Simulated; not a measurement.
Theory: DFT PBE, scalar-relativistic, plane waves, PAW. Settings: cutoff 420 eV, Γ-centred meshes spaced at most about 0.3 Å⁻¹, and about 0.25 Å⁻¹ or finer for metals (2π included), Gaussian smearing. No spin polarisation.

These are static total energies at zero pressure.

Question: Which of these relaxed structures of HfSi₃W is the lowest in energy?
A.

Space group I4mm (No. 107). a = 3.438 Å, b = 3.438 Å, c = 13.340 Å, α = 90.00°, β = 90.00°, γ = 90.00°
```tsv
atom	site	symmetry	x	y	z
Hf	2a	4mm	0.5000	0.5000	0.1115
Si	2a	4mm	0.0000	0.0000	0.0123
Si	2a	4mm	0.5000	0.5000	0.3207
Si	2a	4mm	0.0000	0.0000	0.4231
W	2a	4mm	0.0000	0.0000	0.2444
```

B.

Space group I4mm (No. 107). a = 3.203 Å, b = 3.203 Å, c = 14.928 Å, α = 90.00°, β = 90.00°, γ = 90.00°
| atom | site | symmetry | x | y | z |
| --- | --- | --- | --- | --- | --- |
| Hf | 2a | 4mm | 0.0000 | 0.0000 | 0.0059 |
| Si | 2a | 4mm | 0.0000 | 0.0000 | 0.3812 |
| Si | 2a | 4mm | 0.5000 | 0.5000 | 0.1191 |
| Si | 2a | 4mm | 0.0000 | 0.0000 | 0.2030 |
| W | 2a | 4mm | 0.5000 | 0.5000 | 0.2908 |

C.

Space group I-4m2 (No. 119). a = 3.681 Å, b = 3.681 Å, c = 11.475 Å, α = 90.00°, β = 90.00°, γ = 90.00°
| atom | site | symmetry | x | y | z |
| --- | --- | --- | --- | --- | --- |
| Hf | 2a | -4m2 | 0.0000 | 0.0000 | 0.0000 |
| Si | 4e | 2mm. | 0.5000 | 0.5000 | 0.1003 |
| Si | 2c | -4m2 | 0.0000 | 0.5000 | 0.2500 |
| W | 2d | -4m2 | 0.5000 | 0.0000 | 0.2500 |

Answer: B. The next of these, C, lies 94 meV/atom higher. Counting Si atoms around Hf and W (those within 1.25 times the shortest such distance or 1.15 times the sum of covalent radii; a plus sign parts nearer from farther groups): B has Hf 9, W 9; C has Hf 8+4, W 8; A has Hf 1+5, W 1+4+1. C holds Si–Si bonds in all directions (shortest 2.30 Å) (bonds between like non-metal atoms; other contacts aren't counted). All come from invented guesses.

The k mesh leaves some 4 meV/atom of noise in the energy of each metallic cell. These runs have no spin–orbit coupling, which can matter for Hf and W. Cells relaxed within their symmetry can be saddle points. Some candidate types were left out of the draw beforehand, so a known form may be missing.
